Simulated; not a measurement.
Method: DFT PBE, scalar-relativistic, plane waves, PAW. All cells share a 420 eV cutoff and Γ-centred k meshes spaced at most about 0.3 Å⁻¹ (about 0.25 or finer for metals, 2π included). No spin polarisation in the final relaxations.

All energies are static (0 K, no zero-point motion).

Two relaxed structures of Nb₂InSe:

A.

```
Nb In Se
1.0
     3.22210    0.00000    0.00000
    -1.61105    2.79042    0.00000
     0.00000    0.00000    8.46809
Nb In Se
2 1 1
Direct
  0.66667 0.33333 0.71917
  0.66667 0.33333 0.28083
  0.00000 0.00000 0.00000
  0.33333 0.66667 0.50000
```

B.

```
Nb In Se
1.0
     3.14554    0.00000    0.00000
     0.00000    3.14554    0.00000
     0.00000    0.00000    7.49763
Nb In Se
2 1 1
Direct
  0.50000 0.50000 0.28675
  0.50000 0.50000 0.71325
  0.00000 0.00000 0.00000
  0.00000 0.00000 0.50000
```

Question: Which is lower in energy, and by how much?

Answer: A is lower, by 148 meV/atom. A has space group P-6m2 (No. 187), 19.0 Å³/atom and no gap on its mesh; B has space group P4/mmm (No. 123), 18.5 Å³/atom and no gap. Counting In or Nb atoms around Se (for each partner element, those within 1.25 times its shortest distance or 1.15 times the sum of covalent radii, where it is the nearest in units of that sum or under 1.3), A has Se 6 and B has Se 8. In A, Nb has 3 Se at 2.63 Å, 3 In at 3.02 Å and 6 Nb at 3.22 Å; around In lie 6 Nb at 3.02 Å and 6 In at 3.22 Å; around Se lie 6 Nb at 2.63 Å and 6 Se at 3.22 Å. In B, around Nb lie 4 Se at 2.74 Å, 4 In at 3.09 Å and 5 Nb at 3.15–3.20 Å; In is surrounded by 8 Nb at 3.09 Å and 4 In at 3.15 Å; Se has 8 Nb at 2.74 Å and 4 Se at 3.15 Å. Both come from invented guesses.

In P-6m2, P4/mmm an odd number of electrons in the primitive cell allows no gap without spin; a larger cell or a magnetic state could open one. A magnetic state wasn't ruled out in cells without spin, among them P-6m2, P4/mmm. With atoms moved at random, P-6m2 came back. Other cells relaxed within their symmetry can be saddle points.

Run times: of two of the runs behind this (PBE cell relaxation; inputs of 4 atoms), the shorter took 2.7 min of wall time and the longer 4.3 min, on one thread of Arm Neoverse N1. Launch command: `dft run input.yaml --threads 1 --pin off --max-ram 2560MiB --backend cpu --events-out ev --progress --plain --runs-dir out`. The hosts were shared, so the times are rough. The program was a development build.
